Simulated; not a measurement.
# The perfect (4,1) C nanotube

What gap, if any, does the (4,1) C nanotube have, and how does it change with the functional and under strain?

Calculated with an electronic-structure code; DFT PBE, plane waves, PAW; relaxation of a wire's period, in the first sound run; inputs show where later runs differ.

### 1. Starting point

The cell holds 28 atoms: 28 C. Its edges and angles: a = 10.388 Å, b = 10.378 Å, c = 6.507 Å, α = 90.0°, β = 90.0°, γ = 90.0°. Vacuum lies along a and b. The structure's axis is c.

### 2. Relaxing the period

Band widths follow the bond lengths, so the wire is relaxed first. The atoms and the third cell vector are free; the box across stays fixed as vacuum. A Fermi-Dirac smearing is set since the result may be a metal. The pressure printed is a third of the stress's trace over the whole box, vacuum included; only the stress along the axis is relaxed.

input.yaml reads:

```yaml
crystal:
  lattice:
    - [10.388, 0.0, 0.0]
    - [0.0, 10.378, 0.0]
    - [0.0, 0.0, 6.5072574868]
  atoms:
    - { symbol: C, position: [0.41364168, 0.64967209, 0.0] }
    - { symbol: C, position: [0.672664525, 0.499981081, 0.0] }
    - { symbol: C, position: [0.334972504, 0.449033153, 0.071428571] }
    - { symbol: C, position: [0.538407965, 0.668495702, 0.071428571] }
    - { symbol: C, position: [0.344401615, 0.574977143, 0.142857143] }
    - { symbol: C, position: [0.512887162, 0.327616111, 0.142857143] }
    - { symbol: C, position: [0.392317227, 0.364842847, 0.214285714] }
    - { symbol: C, position: [0.670735811, 0.47421938, 0.214285714] }
    - { symbol: C, position: [0.563070409, 0.660881015, 0.285714286] }
    - { symbol: C, position: [0.60764803, 0.364842847, 0.285714286] }
    - { symbol: C, position: [0.35730615, 0.597349989, 0.357142857] }
    - { symbol: C, position: [0.655563641, 0.574977143, 0.357142857] }
    - { symbol: C, position: [0.373397841, 0.382414387, 0.428571429] }
    - { symbol: C, position: [0.461557291, 0.668495702, 0.428571429] }
    - { symbol: C, position: [0.327300732, 0.499981081, 0.5] }
    - { symbol: C, position: [0.586323576, 0.350290072, 0.5] }
    - { symbol: C, position: [0.461557291, 0.33146646, 0.571428571] }
    - { symbol: C, position: [0.664992753, 0.550929008, 0.571428571] }
    - { symbol: C, position: [0.487078094, 0.672346051, 0.642857143] }
    - { symbol: C, position: [0.655563641, 0.424985019, 0.642857143] }
    - { symbol: C, position: [0.329229446, 0.525742782, 0.714285714] }
    - { symbol: C, position: [0.60764803, 0.635119315, 0.714285714] }
    - { symbol: C, position: [0.392317227, 0.635119315, 0.785714286] }
    - { symbol: C, position: [0.436894847, 0.339081146, 0.785714286] }
    - { symbol: C, position: [0.344401615, 0.424985019, 0.857142857] }
    - { symbol: C, position: [0.642659107, 0.402612173, 0.857142857] }
    - { symbol: C, position: [0.538407965, 0.33146646, 0.928571429] }
    - { symbol: C, position: [0.626567416, 0.617547775, 0.928571429] }
kpoints:
  mp_grid: { grid: [1, 1, 13] }
scf:
  occupations: { method: fermi_dirac, width: 0.05 }
hamiltonian:
  xc: pbe
relax:
  cell: { fix: [a, b, alpha, beta, gamma] }
  max_steps: 60
```

On the command line:

```
dft run input.yaml --threads 8 --pin off --max-ram 16384MiB --backend cpu --events-out ev --progress --plain --runs-dir out
```

Numbers of over 12 decimals in the logs are rounded to 6 here.

Log:

```text
Engine: dft, aarch64-unknown-linux-gnu
Pseudopotentials: kind: paw
Pseudopotential: C, paw, valence charge 4, recommended cutoff 420 eV (normal), C.paw
Functional definition: PBE
  parameter kappa = 0.804
  parameter beta = 0.066725
  exchange = pbe_x(kappa = kappa, mu = beta*pi^2/3)
  correlation = pbe_c(beta = beta)
Crystal: 28 atoms, lattice volume = 701.526 Å³
Basis set: ecut = 420 eV, 13761 PW (Γ), exchange–correlation on 144×144×90 points (8 copies of the dense FFT grid, shifted against one another)
Bands: 84, of which v1, the nominal top of the filled ones, is band 56 counted from 1 (55 counted from 0)
Symmetry: 2 space group operations
Space group: P21 (ITA 4), of the structure as read, at distance tolerance 8.9e-5 Å
k-points: 7 of 13 (time reversal used)
Non-local potential: C, projectors of the file, l = 0: 2, l = 1: 2, l = 2: 1
PAW form: soft (Blöchl's): semilocal exchange-correlation on the pseudo side does not see the compensation charge
PAW one-centre angular grid: C, 110 points (default); XC on 64 Gauss nodes
Initial density: superposition of atomic densities (neutral atoms: chi_scale 0, normalization atom), corrected by the library's trained network
Initial wavefunctions: pseudopotential atomic-orbital guess
Functional: x = pbe(κ = 0.804, μ = 0.219515), c = pbe(β = 0.066725)
SCF iter   1: F=—  HF=-7007.828161 eV  |F-HF|=—  |Δ(HF+E_count)|=         —  Δρ=6.77e-3  dr2=1.71e-1  ethr=1.77e-3  ⟨swp⟩=12.4  Hψ=3886  notcnv=0  defer=82
preconditioner: auto → LDOS  [metal: Δε(μ)=0.085 eV  Ē_g=14.029 eV  σ=0.050 eV  W_gap=0.40  n_scr=88 (ndim 8)  ℏωp=14.8 eV  f_vac=0.627  D(μ)=3.50/eV (n_scr^D=8)  β→1.0]
SCF iter   2: F=—  HF=-7007.848688 eV  |F-HF|=—  |Δ(HF+E_count)|=   2.05e-2  Δρ=1.70e-3  dr2=2.65e-2  ethr=1.52e-4  ⟨swp⟩=2.7  Hψ=1152  notcnv=0  defer=133
SCF iter   3: F=—  HF=-7007.843088 eV  |F-HF|=—  |Δ(HF+E_count)|=   5.60e-3  Δρ=5.69e-4  dr2=6.06e-3  ethr=2.36e-5  ⟨swp⟩=2.4  Hψ=979  notcnv=0  defer=133
SCF iter   4: F=—  HF=-7007.841482 eV  |F-HF|=—  |Δ(HF+E_count)|=   1.61e-3  Δρ=1.04e-4  dr2=7.57e-5  ethr=5.41e-6  ⟨swp⟩=2.0  Hψ=754  notcnv=0  defer=133
SCF iter   5: F=—  HF=-7007.841668 eV  |F-HF|=—  |Δ(HF+E_count)|=   1.87e-4  Δρ=2.55e-5  dr2=6.74e-6  ethr=6.76e-8  ⟨swp⟩=2.0  Hψ=889  notcnv=0  defer=133
SCF iter   6: F=-7007.841671 eV  HF=-7007.841671 eV  |F-HF|=9.74e-8  |Δ(HF+E_count)|=   2.51e-6  Δρ=3.45e-6  dr2=5.61e-8  ethr=8.93e-11  ⟨swp⟩=4.0  Hψ=2515  notcnv=0
SCF 1 converged in 6 iterations: F = -7007.841671 eV  dr2 = 5.61e-8
  greatest PAW one-centre occupation: 0.681 electrons in one spin orbital (limit 2), on the C atom at site 14 (counted from 0), in its partial waves of l = 0
relax step   1: F+E_penalty+E_count = -7007.84167107 eV  Δ(F+E_penalty+E_count) = +0.000e0 eV  max|allowed force component| = 1.569e0 eV/Å  Δτ_max = 0.0000 Å  P = +6.932 GPa  Ω = 701.526 Å³  fix = [a, b, alpha, beta, gamma]  reactions: a +8.985, b +8.985 GPa; gamma +0.000 GPa/rad  (6 SCF iters, dr2 threshold 1.00e-7 eV, accepted)
Crystal: 28 atoms, lattice volume = 700.338 Å³
Basis set: ecut = 420 eV, 13753 PW (Γ), exchange–correlation on 144×144×90 points (8 copies of the dense FFT grid, shifted against one another)
Initial density: handed on by an earlier stage of this run
Initial wavefunctions: those handed on with the density
iter 1 solved again at ethr=1.11e-3 eV; its pass at ethr=3.10e-3 eV (dr2=1.24e0 eV) is discarded
SCF iter   1: F=—  HF=-7009.844862 eV  |F-HF|=—  |Δ(HF+E_count)|=         —  Δρ=1.36e-2  dr2=1.18e0  ethr=1.11e-3  ⟨swp⟩=3.9  Hψ=2621  notcnv=0
preconditioner: auto → LDOS  [metal: Δε(μ)=0.175 eV  Ē_g=13.543 eV  σ=0.050 eV  W_gap=0.47  n_scr=88 (ndim 8)  ℏωp=14.8 eV  f_vac=0.612  D(μ)=4.25/eV (n_scr^D=10)  β→1.0]
SCF iter   2: F=—  HF=-7009.820123 eV  |F-HF|=—  |Δ(HF+E_count)|=   2.47e-2  Δρ=8.10e-3  dr2=1.06e0  ethr=1.06e-3  ⟨swp⟩=5.3  Hψ=1661  notcnv=0  defer=10
SCF iter   3: F=—  HF=-7009.501419 eV  |F-HF|=—  |Δ(HF+E_count)|=   3.19e-1  Δρ=8.60e-4  dr2=2.18e-3  ethr=9.44e-4  ⟨swp⟩=2.7  Hψ=1013  notcnv=0  defer=104
SCF iter   4: F=—  HF=-7009.501549 eV  |F-HF|=—  |Δ(HF+E_count)|=   1.30e-4  Δρ=1.11e-4  dr2=4.98e-5  ethr=1.94e-6  ⟨swp⟩=2.9  Hψ=992  notcnv=0  defer=123
SCF iter   5: F=-7009.501590 eV  HF=-7009.501588 eV  |F-HF|=1.86e-6  |Δ(HF+E_count)|=   3.94e-5  Δρ=1.86e-5  dr2=1.42e-6  ethr=2.50e-9  ⟨swp⟩=5.1  Hψ=2171  notcnv=0
SCF 2 converged in 5 iterations: F = -7009.501590 eV  dr2 = 1.42e-6
  greatest PAW one-centre occupation: 0.671 electrons in one spin orbital (limit 2), on the C atom at site 14 (counted from 0), in its partial waves of l = 0
relax step   2: F+E_penalty+E_count = -7009.50159026 eV  Δ(F+E_penalty+E_count) = -1.660e0 eV  max|allowed force component| = 8.832e-1 eV/Å  Δτ_max = 0.0570 Å  P = +2.427 GPa  Ω = 700.338 Å³  energy of the carried Pulay correction = +1.398e-3 eV  fix = [a, b, alpha, beta, gamma]  reactions: a +3.225, b +3.226 GPa; gamma +0.000 GPa/rad  (5 SCF iters, dr2 threshold 2.80e-6 eV, accepted)
Crystal: 28 atoms, lattice volume = 700.767 Å³
iter 1 solved again at ethr=2.90e-4 eV; its pass at ethr=3.10e-3 eV (dr2=3.25e-1 eV) is discarded
SCF iter   1: F=—  HF=-7009.916379 eV  |F-HF|=—  |Δ(HF+E_count)|=         —  Δρ=6.98e-3  dr2=3.16e-1  ethr=2.90e-4  ⟨swp⟩=5.1  Hψ=2609  notcnv=0  defer=2
preconditioner: auto → LDOS  [insulator: Δε(μ)=0.134 eV  Ē_g=13.473 eV  σ=0.050 eV  W_gap=0.58  n_scr=88 (ndim 8)  ℏωp=14.8 eV  f_vac=0.608  D(μ)=3.11/eV (n_scr^D=8)  ε∞_Penn≈2.2  β→1.0]
SCF iter   2: F=—  HF=-7009.923508 eV  |F-HF|=—  |Δ(HF+E_count)|=   7.13e-3  Δρ=4.34e-3  dr2=3.36e-1  ethr=2.82e-4  ⟨swp⟩=5.4  Hψ=1667  notcnv=0  defer=20
SCF iter   3: F=—  HF=-7009.820966 eV  |F-HF|=—  |Δ(HF+E_count)|=   1.03e-1  Δρ=4.90e-4  dr2=9.68e-4  ethr=2.82e-4  ⟨swp⟩=3.4  Hψ=1142  notcnv=0  defer=40
SCF iter   4: F=—  HF=-7009.820922 eV  |F-HF|=—  |Δ(HF+E_count)|=   4.41e-5  Δρ=7.37e-5  dr2=2.15e-5  ethr=8.64e-7  ⟨swp⟩=2.3  Hψ=1078  notcnv=0  defer=48
SCF iter   5: F=-7009.820932 eV  HF=-7009.820932 eV  |F-HF|=7.39e-7  |Δ(HF+E_count)|=   9.50e-6  Δρ=1.24e-5  dr2=5.66e-7  ethr=2.50e-9  ⟨swp⟩=5.0  Hψ=2106  notcnv=0
SCF 3 converged in 5 iterations: F = -7009.820932 eV  dr2 = 5.66e-7
  greatest PAW one-centre occupation: 0.667 electrons in one spin orbital (limit 2), on the C atom at site 14 (counted from 0), in its partial waves of l = 0
relax step   3: F+E_penalty+E_count = -7009.82093231 eV  Δ(F+E_penalty+E_count) = -3.193e-1 eV  max|allowed force component| = 3.197e-1 eV/Å  Δτ_max = 0.0284 Å  P = +0.260 GPa  Ω = 700.767 Å³  energy of the carried Pulay correction = +8.925e-4 eV  fix = [a, b, alpha, beta, gamma]  reactions: a +0.453, b +0.453 GPa; gamma -0.000 GPa/rad  (5 SCF iters, dr2 threshold 2.80e-6 eV, accepted)
[...]
relax step   4: F+E_penalty+E_count = -7009.84309534 eV  Δ(F+E_penalty+E_count) = -2.216e-2 eV  max|allowed force component| = 6.009e-2 eV/Å  Δτ_max = 0.0056 Å  P = +0.041 GPa  Ω = 700.994 Å³  energy of the carried Pulay correction = +6.251e-4 eV  fix = [a, b, alpha, beta, gamma]  reactions: a +0.039, b +0.040 GPa; gamma +0.000 GPa/rad  (5 SCF iters, dr2 threshold 2.80e-6 eV, accepted)
[...]
relax step   5: F+E_penalty+E_count = -7009.84401183 eV  Δ(F+E_penalty+E_count) = -9.165e-4 eV  max|allowed force component| = 2.262e-3 eV/Å  Δτ_max = 0.0013 Å  P = -0.012 GPa  Ω = 700.833 Å³  energy of the carried Pulay correction = +8.147e-4 eV  fix = [a, b, alpha, beta, gamma]  reactions: a -0.026, b -0.026 GPa; gamma +0.000 GPa/rad  (4 SCF iters, dr2 threshold 2.26e-7 eV, accepted)
Initial wavefunctions: pseudopotential atomic-orbital guess (no wavefunctions were taken with the density)
iter 1 solved again at ethr=4.86e-7 eV; its pass at ethr=3.10e-3 eV (dr2=5.44e-4 eV) is discarded
SCF iter   1: F=—  HF=-7009.842835 eV  |F-HF|=—  |Δ(HF+E_count)|=         —  Δρ=6.00e-6  dr2=4.82e-8  ethr=4.86e-7  ⟨swp⟩=14.3  Hψ=7128  notcnv=0  defer=12
eigensolver tolerance schedule: the retry pair's looser diagonalisation over-reported the residual by 11284.97 of it (diagonalisation noise at an unbounded share of the residual, at the tolerance the schedule requests for it); recorded, not acted on — ethr = c·dr2/N_el stays at c = 1.0e-1
preconditioner: auto → LDOS  [insulator: Δε(μ)=0.177 eV  Ē_g=13.534 eV  σ=0.050 eV  W_gap=0.71  n_scr=88 (ndim 8)  ℏωp=14.8 eV  f_vac=0.608  D(μ)=2.53/eV (n_scr^D=4)  ε∞_Penn≈2.2  β→1.0]
SCF iter   2: F=—  HF=-7009.843071 eV  |F-HF|=—  |Δ(HF+E_count)|=   2.36e-4  Δρ=1.54e-6  dr2=6.65e-9  ethr=4.31e-11  ⟨swp⟩=4.4  Hψ=1783  notcnv=0  defer=8
SCF iter   3: F=—  HF=-7009.843071 eV  |F-HF|=—  |Δ(HF+E_count)|=   2.69e-9  Δρ=2.88e-7  dr2=6.43e-10  ethr=5.94e-12  ⟨swp⟩=2.0  Hψ=839  notcnv=0  defer=8
SCF iter   4: F=—  HF=-7009.843071 eV  |F-HF|=—  |Δ(HF+E_count)|=  1.43e-10  Δρ=1.24e-7  dr2=2.89e-10  ethr=1.00e-12  ⟨swp⟩=5.0  Hψ=2037  notcnv=0
SCF iter   5: F=-7009.843071 eV  HF=-7009.843071 eV  |F-HF|=2.55e-11  |Δ(HF+E_count)|=  7.73e-11  Δρ=4.49e-8  dr2=2.01e-11  ethr=1.00e-12  ⟨swp⟩=4.0  Hψ=1672  notcnv=0
SCF 6 converged in 5 iterations: F = -7009.843071 eV  dr2 = 2.01e-11
relax step   6: F+E_penalty+E_count = -7009.84307118 eV  Δ(F+E_penalty+E_count) = +9.406e-4 eV  max|allowed force component| = 2.307e-3 eV/Å  Δτ_max = 0.0000 Å  P = -0.008 GPa  Ω = 700.833 Å³  fix = [a, b, alpha, beta, gamma]  reactions: a -0.015, b -0.016 GPa; gamma +0.001 GPa/rad  stress off target by 7.73e-3 GPa on what of the cell is left free  SCF on the basis re-selected at this cell (its energy is not comparable with the rows above)  (5 SCF iters)
basis re-selected at this cell: Δ(F+E_penalty+E_count) = +9.406e-4 eV, ΔP = +0.004 GPa vs the last step (what re-selecting the basis moved, of the pressure what is left beyond the Pulay correction that the steps carried, after the strain that the cell walked since its last selection, with what the two solves' SCF thresholds leave and, on support functions, any second-order correction that the steps lacked; it is no m [...]
SCF converged after 5 iterations
Free energy (F): -7009.843071 eV
Harris-Foulkes:  -7009.843071 eV  (|F-HF|=2.55e-11)
Internal energy: -7009.818897 eV  (E = F + TS)
E sigma→0 (E₀):  -7009.830984 eV
Entropy (-TS):   -0.024175 eV (-0.863 meV/atom)
Fermi energy:    -0.787555 eV
--- Per-component energies (eV) ---
  E_band       = -1067.250314
  E_kinetic    = 2529.716201
  E_local      = -22890.271213  (includes V_loc(G=0)·N_el)
  E_nonlocal   = 761.439335
  E_hartree    = 10186.674239
  E_xc         = -1336.528700
  E_vxc        = -1654.359113  (∫ρ·V_xc dr)
  E_paw        = -2778.934278  (= ΣΔE_a)
  E_vpaw       = -187.123786  (= ΣTr[D̂ρ^β])
  E_aug_tail   = 0.000203  (compensation charges beyond the density's cutoff)
  E_ewald      = 6518.085315
  E_smearing   = -0.024175  (= −TS)
  E_closure    = -0.000000  (closes the sum)
  Σ components = -7009.843071   (vs F -7009.843071, Δ=0.00e0)
--- Forces (eV/Å), atoms counted from 1 ---
  atom   1  C     -0.00028376    -0.00075499    -0.00228895
  atom   2  C     -0.00053569    -0.00013409     0.00199066
  atom   3  C      0.00054949     0.00010145    -0.00214546
  atom   4  C      0.00023449    -0.00042157     0.00217483
  atom   5  C      0.00049168     0.00004899     0.00211344
  atom   6  C      0.00003763     0.00049562    -0.00196816
  atom   7  C      0.00014910     0.00040493     0.00221270
  atom   8  C     -0.00052666     0.00002841    -0.00190200
  atom   9  C     -0.00002750    -0.00047487    -0.00197865
  atom  10  C     -0.00026362     0.00044667     0.00223246
  atom  11  C      0.00029544    -0.00037588    -0.00230716
  atom  12  C     -0.00055023    -0.00031568     0.00202922
  atom  13  C      0.00042675     0.00021608    -0.00219547
  atom  14  C      0.00015976    -0.00049730     0.00203277
  atom  15  C      0.00053569     0.00013409     0.00199066
  atom  16  C      0.00028376     0.00075499    -0.00228895
  atom  17  C     -0.00023449     0.00042157     0.00217483
  atom  18  C     -0.00054949    -0.00010145    -0.00214546
  atom  19  C     -0.00003763    -0.00049562    -0.00196816
  atom  20  C     -0.00049168    -0.00004899     0.00211344
  atom  21  C      0.00052666    -0.00002841    -0.00190200
  atom  22  C     -0.00014910    -0.00040493     0.00221270
  atom  23  C      0.00026362    -0.00044667     0.00223246
  atom  24  C      0.00002750     0.00047487    -0.00197865
  atom  25  C      0.00055023     0.00031568     0.00202922
  atom  26  C     -0.00029544     0.00037588    -0.00230716
  atom  27  C     -0.00015976     0.00049730     0.00203277
  atom  28  C     -0.00042675    -0.00021608    -0.00219547
  max |Σ_I F_I| component: 4.76e-7 eV/Å
--- Stress (GPa, compression-positive) ---
       -0.015331      -0.000627       0.000000
       -0.000627      -0.015528       0.000000
        0.000000       0.000000       0.007727
  P = ⅓ Tr σ = -0.0077 GPa (-0.077 kbar)
--- Relaxed structure (5 steps of the walk, 5 accepted, 1 SCFs on fresh bases) ---
  F+E_penalty+E_count = -7009.84307118 eV   max|allowed force component| = 2.307e-3 eV/Å   (the final SCF, on the basis selected at the relaxed cell)
  cell:  # Å, volume = 700.8331 Å³
    - [10.388, 0, 0.0]
    - [0, 10.378, 0.0]
    - [0.0, 0.0, 6.500832]
  atoms:
    - { symbol: C, position: [0.409340, 0.657144, -0.00123896] }
    - { symbol: C, position: [0.681277, 0.499981, 0.00123243] }
    - { symbol: C, position: [0.326739, 0.446494, 0.070193] }
    - { symbol: C, position: [0.540329, 0.676905, 0.072663] }
    - { symbol: C, position: [0.336642, 0.578721, 0.144095] }
    - { symbol: C, position: [0.513525, 0.319015, 0.141624] }
    - { symbol: C, position: [0.386946, 0.358100, 0.215528] }
    - { symbol: C, position: [0.679249, 0.472923, 0.213053] }
    - { symbol: C, position: [0.566235, 0.668905, 0.284477] }
    - { symbol: C, position: [0.613025, 0.358103, 0.286957] }
    - { symbol: C, position: [0.350197, 0.602222, 0.355901] }
    - { symbol: C, position: [0.663323, 0.578729, 0.358382] }
    - { symbol: C, position: [0.367076, 0.376555, 0.427329] }
    - { symbol: C, position: [0.459634, 0.676902, 0.429805] }
    - { symbol: C, position: [0.318689, 0.499981, 0.501232] }
    - { symbol: C, position: [0.590626, 0.342818, 0.498761] }
    - { symbol: C, position: [0.459636, 0.323057, 0.572663] }
    - { symbol: C, position: [0.673226, 0.553468, 0.570193] }
    - { symbol: C, position: [0.486441, 0.680947, 0.641624] }
    - { symbol: C, position: [0.663323, 0.421241, 0.644095] }
    - { symbol: C, position: [0.320716, 0.527040, 0.713052981032] }
    - { symbol: C, position: [0.613019, 0.641862, 0.715528] }
    - { symbol: C, position: [0.386941, 0.641859, 0.786957] }
    - { symbol: C, position: [0.433730, 0.331057, 0.784477] }
    - { symbol: C, position: [0.336642, 0.421233, 0.858382] }
    - { symbol: C, position: [0.649768, 0.397740, 0.855901] }
    - { symbol: C, position: [0.540331, 0.323060, 0.929805] }
    - { symbol: C, position: [0.632889, 0.623407, 0.927329] }
```

It took 34 s on 8 threads of Arm Neoverse V1, shared host; peak memory 1.9 GiB.

The steps of the relaxation:

```
step  energy less that of the first step (eV)  largest force component (eV/Å)  pressure (GPa)  volume (Å³)
   1                                   0.0000                          1.5694            6.93       701.53
   2                                  -1.6599                          0.8832            2.43       700.34
   3                                  -1.9793                          0.3197            0.26       700.77
   4                                  -2.0014                          0.0601            0.04       700.99
   5                                  -2.0023                          0.0023           -0.01       700.83
  6*                                  -2.0014                          0.0023           -0.01       700.83
```

Relaxation steps marked * repeat the geometry before them on a plane-wave basis chosen anew for their cell, so energy and pressure can jump there.

Forces are held to the 2 operations that the run works with; a distortion that breaks them can't arise in this run.

```
cell as run  before  after  change
      c (Å)   6.507  6.501  -0.1 %
```

The atoms that moved most (Å, along periodic axes as changes of fractional coordinates times the final cell, across vacuum about the mean position):

```
atom      dx      dy      dz  length
  C9   0.033   0.083  -0.008   0.090
 C24  -0.033  -0.083  -0.008   0.090
 C17  -0.020  -0.087   0.008   0.090
  C4   0.020   0.087   0.008   0.090
 C12   0.081   0.039   0.008   0.090
 C25  -0.081  -0.039   0.008   0.090
 C23  -0.056   0.070   0.008   0.090
 C10   0.056  -0.070   0.008   0.090
```

Numbers from this step:

- energy at zero smearing: -7009.8310 eV
- cell length along the wire: 6.501 Å

The cell's length comes to 6.501 Å with spin left out.

[end of part 1 of 4]

[Logs are printed without paths, hosts, clocks, repeated set-up lines and the standing remarks that a program may print on its own settings, such as how far it seeks lower states.]

[Hosts, paths, dates, database ids (printed as entryN), source tags and the programs' standing remarks are cut or masked in the printed files.]
